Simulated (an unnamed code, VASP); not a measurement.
## One calculation of WS, two programs

INCAR

```
ALGO = Normal
EDIFF = 1E-6
EDIFFG = -0.01
ENCUT = 600
GGA = PE
IBRION = 2
ISIF = 3
ISMEAR = 0
LASPH = True
LCHARG = False
LDAU = True
LDAUJ = 0 0
LDAUL = 2 -1
LDAUPRINT = 1
LDAUTYPE = 2
LDAUU = 6.2 0
LMAXMIX = 4
LREAL = False
LWAVE = False
NELM = 150
NSW = 100
PREC = Accurate
SIGMA = 0.02
```

The input KPOINTS:

```
k-points
0
Gamma
  12 12 12
```

POSCAR

```
WS
1.0
    3.2404427506      0.0000000000      0.0000000000
    0.0000000000      3.2404427506      0.0000000000
    0.0000000000      0.0000000000      3.2404427506
W S
1 1
Direct
    0.0000000000      0.0000000000      0.0000000000
    0.5000000000      0.5000000000      0.5000000000
```

Input for the unnamed code:

```yaml
crystal:
  lattice:
    - [3.2404427506, 0.0, 0.0]
    - [0.0, 3.2404427506, 0.0]
    - [0.0, 0.0, 3.2404427506]
  atoms:
    - { symbol: W, position: [0.0, 0.0, 0.0] }
    - { symbol: S, position: [0.5, 0.5, 0.5] }
basis:
  ecutwfc: 420
kpoints:
  mp_grid: { grid: [12, 12, 12] }
hamiltonian:
  xc: pbe
  hubbard: { sites: [{ species: W, l: d, u_eff: 6.2 }] }
scf:
  occupations: { method: gaussian, width: 0.02 }
output:
  forces: true
  stress: true
  eigenvalues: true
  write_density: true
  write_potential: true
  elf: true
  volumetric_format: npy
relax:
  adjacent_minimum: "off"
  f_tol: 0.01
  max_steps: 80
  cell: { stress_tol: 0.05 }
```

The cell was built by a generator and needn't be a form met in nature.

Alike in both runs: task relaxation of cell and atoms; functional PBE; k mesh 12 × 12 × 12; occupations gaussian, width 0.02 eV; no spin polarisation; Hubbard terms W d U = 6.2 eV.

```csv
,VASP,unnamed code
version,VASP 6.6.1,unnamed code
potentials or method,"VASP PAW PBE potentials, release 64 (W_sv, S)","scalar-relativistic, plane waves, PAW"
plane-wave cutoff (eV),600,420
valence electrons in the cell,20,20
```

|  | VASP | unnamed code | unnamed code less VASP |
| --- | --- | --- | --- |
| relaxed volume (Å³/atom) | 14.17 | 17.01 | +2.839 |
| relaxed cell length with the largest relative difference (Å) | 3.049 | 3.240 | +0.1913 |
| energy change over the relaxation (meV/atom) | -263 | 0 | +263.3 |

The programs project onto different local orbitals, so the same U acts differently.

Caveats: the electronic state changed during the relaxation; the volume moved by over 15 % (VASP); U without spin polarisation on a metal has little footing. The runs have no spin-orbit coupling, so splittings on W are missing.

Cost of the runs:

|  | unnamed code | VASP |
| --- | --- | --- |
| wall time | 21 s | not given |
| run on | 1 thread | 1 core |
| processor | AMD EPYC (Zen 3) | Intel Xeon 6975P-C (Granite Rapids) |
| launch command | `dft run input.yaml --threads 1 --pin off --max-ram 2560MiB --backend cpu --events-out ev --progress --plain --runs-dir out` | `mpirun -np 1 vasp_std > vasp.out` |

Each run was timed once on a shared host, so it is rough. The unnamed code's time covers its whole relaxation, of 2 steps. The unnamed code was a development build.
